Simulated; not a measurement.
The system is NiF2.

```
Ni F
1.0
     2.54358   -1.55926    0.00000
     2.54358    1.55926    0.00000
    -0.00501    0.00000    7.17396
Ni F
2 4
Direct
  0.00000 0.00000 0.00000
  0.00000 0.00000 0.50000
  0.68790 0.68790 0.14445
  0.68790 0.68790 0.64445
  0.31210 0.31210 0.35555
  0.31210 0.31210 0.85555
```

The cell comes from a database or a generator and needn't be the stable form of this composition.

The cell isn't the ideal one: another cell of the same crystal, with 6 atoms.

Base run:

```yaml
Program: an electronic-structure code
Functional: PBE
Potentials_or_basis: built-in PAW
Cutoff: 420 eV
Density_cutoff: 1680 eV
k_mesh: 7 × 7 × 3
Occupations: gaussian, width 0.05 eV
Spin: collinear spin, ferrimagnetic start
Starting_moments: "[1.0, -0.5, 0.0, 0.0, 0.0, 0.0] μB"
Hubbard_terms: Ni d U = 7 eV
```

Its results: band gap on the k mesh 4.90 eV; pressure 21.3 GPa; net moment 0.00 μB per cell; site moments Ni +1.71, -1.71; F +0.08, -0.08 μB; largest force 1.825 eV/Å.

The run is repeated on the same cell with these changes: functional from PBE to r2SCAN; cutoff from 420 eV to 500 eV; density cutoff from 1680 eV to 2000 eV; hubbard terms from Ni d U = 7 eV to Ni d U = 2 eV. What comes out?

Band gap on the k mesh 4.43 eV; pressure 11.9 GPa; net moment 0.00 μB per cell; site moments Ni +1.70, -1.70; F +0.10, -0.10 μB; largest force 2.054 eV/Å.

Several settings changed at once, so the effect can't be laid on one alone.

Caveats: the magnetic or orbital state may not be the lowest; odd divisions of the mesh miss points on the zone boundary, where band edges often lie, so the gap on the mesh can be too wide; forces of over 1 eV/Å show positions far from the minimum, so gaps and moduli don't describe the material at rest; the PAW data sets come from PBE, with cores solved anew for the run's functional, which leaves a small shift of forces and pressure (some runs).

A k mesh can miss the band edges.

Not every run made on this cell is shown here.

Wall times with 6 atoms in the input: r2SCAN+U single point, 63 s; PBE+U single point, 65 s. They ran on 2 threads of Intel Xeon at 2.7 GHz. Launch command: `dft run input.yaml --threads 2 --pin off --max-ram 5632MiB --backend cpu --events-out ev --progress --plain --runs-dir out`. The times give a sense of scale, and aren't a controlled comparison. The hosts were shared with other jobs. The program was a development build.
